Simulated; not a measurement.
These are results of an electronic-structure code, DFT PBE, scalar-relativistic, plane waves, PAW, not measurements. Each cell gets a short relaxation within its symmetry: 420 eV, a coarse mesh through Γ, smearing of 0.15 eV, at most 16 steps to 0.08 eV/Å and 0.8 GPa. No spin polarisation. Energies are free energies per atom, good to about 0.1 eV/atom between metallic cells, end volumes are rough, and groups of ends are read at 0.1 Å.

Two unrelaxed guesses for Sn₂HBr₃:

A.

```yaml
crystal:
  lattice:
    - [6.15269, 0.00000, 0.00000]
    - [-3.07634, 5.32838, 0.00000]
    - [0.00000, 0.00000, 4.99844]
  atoms:
    - { symbol: Sn, position: [0.33333, 0.66667, 0.00000] }
    - { symbol: Sn, position: [0.66667, 0.33333, 0.00000] }
    - { symbol: H, position: [0.00000, 0.00000, 0.00000] }
    - { symbol: Br, position: [0.50000, 0.00000, 0.50000] }
    - { symbol: Br, position: [0.50000, 0.50000, 0.50000] }
    - { symbol: Br, position: [0.00000, 0.50000, 0.50000] }
```

B.

```yaml
crystal:
  lattice:
    - [3.60339, -5.49489, 0.00000]
    - [3.60339, 5.49489, 0.00000]
    - [0.00000, 0.00000, 3.58680]
  atoms:
    - { symbol: Sn, position: [0.21563, 0.78437, 0.00000] }
    - { symbol: Sn, position: [0.78437, 0.21563, 0.00000] }
    - { symbol: H, position: [0.50000, 0.50000, 0.00000] }
    - { symbol: Br, position: [0.00000, 0.00000, 0.00000] }
    - { symbol: Br, position: [0.50000, 0.00000, 0.50000] }
    - { symbol: Br, position: [0.00000, 0.50000, 0.50000] }
```

Task: Which is lower as given, and which after relaxing?

Result: As given, A is lower by 0.54 eV/atom. Relaxed, B is lower by 0.39 eV/atom, so the order turns round. A goes from P6/mmm at 27.3 Å³/atom to P6/mmm at 33.9 Å³/atom and gains 0.29 eV/atom. B goes from Cmmm at 23.7 Å³/atom to Cmmm at 30.9 Å³/atom and gains 1.22 eV/atom. The closest pair in A goes from Sn–Br at 3.07 Å to Sn–Br at 3.04 Å. The closest pair in B goes from Sn–Br at 2.37 Å to Sn–H at 2.12 Å. At the end: counting Br or H atoms around Sn (for each partner element, those within 1.25 times its shortest distance or 1.15 times the sum of covalent radii, where it is the nearest in units of that sum or under 1.3), A and B both have Sn 6.

With hydrogen, zero-point motion can shift such differences by 10 meV/atom or more.

Timing: of two of the runs behind this (PBE cell relaxation; inputs of 6 atoms), the shorter took 31 s of wall time and the longer 55 s, on one thread of Intel Xeon at 2.5 GHz (Skylake/Cascade Lake). Launch command: `dft run input.yaml --threads 1 --pin off --max-ram 2560MiB --backend cpu --events-out ev --progress --plain --runs-dir out`. The hosts were shared with other jobs. The program was a development build.
